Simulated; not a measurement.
# C started on a N site next to a N vacancy in wurtzite AlN, 95 atoms, charge +2

All numbers come from an electronic-structure code (PAW, plane waves, no spin–orbit coupling) at the single k point (¼, ¼, ¼) without its symmetry partners. The atoms were relaxed with PBEsol in a fixed cell; other functionals are single points on those atoms unless said otherwise. The valence top and gap of the host come from its small cell on a dense mesh, with the band extrema sought between the mesh points, lined up by the mean potential, PBEsol gap 4.09 eV, HSE06 gap 5.54 eV. The charge correction uses an assumed dielectric constant of 8.5.

Cell: a = 9.341 Å, b = 10.787 Å, c = 9.967 Å, α = 90.00°, β = 90.00°, γ = 90.00°.

Nearest atoms after relaxation, from the placed atom (for vacancies from the middle of the vacant sites): Al at 1.87 Å, Al at 1.89 Å, Al at 1.95 Å, Al at 1.95 Å, Al at 2.95 Å, N at 3.09 Å, N at 3.09 Å, N at 3.11 Å.

Chemical potentials μ are those of reference phases of the elements at zero temperature by the same functional (the usual solids, diamond for C, grey Sn, and the molecules H2, N2, O2, F2, Cl2, Br2 and S8).

```csv
functional,E(defect) − E(host) − Σ nμ + q·E_VBM (eV),monopole (eV),alignment (eV),formation energy at E_F = VBM (eV),moment (μB),"wall time, shared host"
PBEsol,5.93,0.95,-0.40,6.48,0 (no spin),110 s on 7 threads of Neoverse-V2 (relaxation)
HSE06,4.33,0.95,-0.37,4.91,0 (no spin),6.3 min on 7 threads of Neoverse-V2
```

HSE06 one-electron levels near the gap (the ten most localised at most), from the host's valence top, not corrected for the charge's images:

```
level (eV)  spin  filling  atoms sharing it  element of the atom with most weight
     -0.29  both     2.00              47.5                                spread
     -0.25  both     2.00              49.5                                spread
     -0.14  both     2.00              37.3                                spread
      0.11  both     2.00              10.2                                     C
      0.36  both     2.00               6.3                                     C
      0.53  both     2.00               5.0                                     C
      2.92  both     0.00               9.9                                    Al
```

All elements are taken at their own reference at once; growth conditions shift these energies, within the limits that competing phases set.

One k point and a cell of this size can leave errors of several tenths of an eV in such numbers.

The levels fit a donor-acceptor pair in which carbon has taken up an electron from the vacancy. Carbon has one valence electron fewer than the nitrogen it replaces, while a nitrogen vacancy leaves electrons in Al dangling bonds. At charge +2, formal counting gives a filled C 2p shell beside an emptied vacancy. The filled carbon levels at 0.36 and 0.53 eV and the empty Al-weighted level at 2.92 eV, near mid-gap, match this picture. Carbon's levels lie above the N 2p valence top because carbon is less electronegative and binds its 2p electrons more weakly.

HSE06 lowers the formation energy from 6.48 to 4.91 eV, probably in large part because it places the valence top, the reservoir for the two removed electrons, deeper. In this charge state the cost rises with the Fermi level, so p-type conditions favour it over n-type ones. Whether the pair is bound remains open without the energies of the isolated carbon acceptor and nitrogen vacancy.
